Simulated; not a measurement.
The calculation used an electronic-structure code, DFT PBE, scalar-relativistic, plane waves, PAW. All cells share a 420 eV cutoff and Γ-centred k meshes spaced at most about 0.3 Å⁻¹ (2π included). No spin polarisation in the final relaxations.

Temperature and zero-point effects are left out.

Two relaxed structures of ZnCd3S4:

A.

```yaml
crystal:
  lattice:
    - [4.09874, 0.00000, 0.00000]
    - [-2.04937, 3.54961, 0.00000]
    - [0.00000, 0.00000, 13.48905]
  atoms:
    - { symbol: Zn, position: [0.33333, 0.66667, 0.25008] }
    - { symbol: Cd, position: [0.00000, 0.00000, 0.00949] }
    - { symbol: Cd, position: [0.00000, 0.00000, 0.49267] }
    - { symbol: Cd, position: [0.66667, 0.33333, 0.75106] }
    - { symbol: S, position: [0.00000, 0.00000, 0.19959] }
    - { symbol: S, position: [0.00000, 0.00000, 0.68204] }
    - { symbol: S, position: [0.33333, 0.66667, 0.42461] }
    - { symbol: S, position: [0.66667, 0.33333, 0.94046] }
```

B.

```yaml
crystal:
  lattice:
    - [4.08704, 0.00000, 0.00000]
    - [0.00000, 4.08704, 0.00000]
    - [0.00000, 0.00000, 11.70780]
  atoms:
    - { symbol: Zn, position: [0.00000, 0.00000, 0.00000] }
    - { symbol: Cd, position: [0.50000, 0.50000, 0.23825] }
    - { symbol: Cd, position: [0.00000, 0.00000, 0.50000] }
    - { symbol: Cd, position: [0.50000, 0.50000, 0.76175] }
    - { symbol: S, position: [0.50000, 0.00000, 0.36912] }
    - { symbol: S, position: [0.00000, 0.50000, 0.63088] }
    - { symbol: S, position: [0.50000, 0.00000, 0.89306] }
    - { symbol: S, position: [0.00000, 0.50000, 0.10694] }
```

Question: Which would you expect to be lower, and how large is the difference?

Answer: B is lower, by 10 meV/atom. A has space group P3m1 (No. 156), 24.5 Å³/atom and a gap of 1.15 eV on its mesh; B has Zn and Cd ordered on zinc blende sites, space group P-4m2 (No. 115), 24.4 Å³/atom and a gap of 1.17 eV. Counting S atoms around Cd and Zn (those within 1.25 times the shortest such distance or 1.15 times the sum of covalent radii), A and B both have Zn 4, Cd 4. Both come from invented guesses.

Kohn–Sham gaps at this level usually fall short of measured ones. With atoms moved at random, P-4m2 came back. Other cells relaxed within their symmetry can be saddle points.

Timing: of two of the runs behind this (PBE cell relaxation; inputs of 8 atoms), the shorter needed 2 min of wall time and the longer 4.1 min, on one thread of Intel Xeon Platinum 8259CL (Skylake/Cascade Lake). Launch command: `dft run input.yaml --threads 1 --pin off --max-ram 2560MiB --backend cpu --events-out ev --progress --plain --runs-dir out`. The hosts were shared, and the program was a development build.
